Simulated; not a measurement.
**VSe: rattling a relaxed structure**

It was reached by relaxing an invented guess, and it needn't be the stable form of this composition.

Computed with DFT PBE, scalar-relativistic, plane waves, PAW. Settings: cutoff 420 eV, Γ-centred mesh 10×10×6 on the computed 4-atom cell, Gaussian smearing of 0.10 eV; collinear spin from starting moments 0.2 0.2 0.0 0.0 μB.

The cell below (4 atoms, space group P4/nmm (No. 129)) is relaxed within its symmetry.

```yaml
crystal:
  lattice:
    - [3.62508, 0.00000, 0.00000]
    - [0.00000, 3.62508, 0.00000]
    - [0.00000, 0.00000, 6.70705]
  atoms:
    - { symbol: V, position: [0.50000, 0.50000, 0.00000] }
    - { symbol: V, position: [0.00000, 0.00000, 0.00000] }
    - { symbol: Se, position: [0.50000, 0.00000, 0.25603] }
    - { symbol: Se, position: [0.00000, 0.50000, 0.74397] }
```

For the test a repeat of it with 8 atoms (edges 3.63, 6.71, 7.25 Å) was strained at random (σ = 1.5 % a component), the atoms were moved at random (σ = 0.15 Å), and all was relaxed again on a coarse 6×4×4 mesh (in the run’s order of axes) with 0.20 eV smearing, with no symmetry imposed.

Weakly bound directions are ill-defined at this level, which has no dispersion term. No Hubbard U is applied to the 3d shell of V.

Question: Does it come back?

Answer: It doesn't return. The energy falls by 14 meV/atom on that mesh, the volume changes by 3.6 %, and the end has space group P2_1/m (No. 11) at a loose tolerance. Relaxed again on a 10×10×6 mesh with 0.10 eV smearing, the new structure lies 13 meV/atom below the first (mesh in the axes of the run's cell; the cell below is made exact in the group named). Space group P2_1/m (No. 11), monoclinic, a = 3.897 Å, b = 3.400 Å, c = 6.947 Å, β = 90.7°. Around V lie 4 Se at 2.48–2.50 Å and 4 V at 2.60 Å; Se has 4 V at 2.48–2.50 Å.

Space group P2_1/m (No. 11). a = 3.897 Å, b = 3.400 Å, c = 6.947 Å, α = 90.00°, β = 90.65°, γ = 90.00°
```
atom  site  symmetry       x       y       z
   V    2e         m  0.2504  0.7500  0.5217
  Se    2e         m  0.7549  0.7500  0.7417
```

Wall-clock times, where recorded: PBE single point (8 atoms), 17 s; PBE cell relaxation (3 runs, 4 to 8 atoms), 3.5 to 9.4 min each. They ran on one thread of Intel Xeon Platinum 8488C (Sapphire Rapids). Launch command: `dft run input.yaml --threads 1 --pin off --max-ram 2560MiB --backend cpu --events-out ev --progress --plain --runs-dir out`. The times give a sense of scale, and aren't a controlled comparison. The hosts were shared, so the times are rough. The program was a development build.
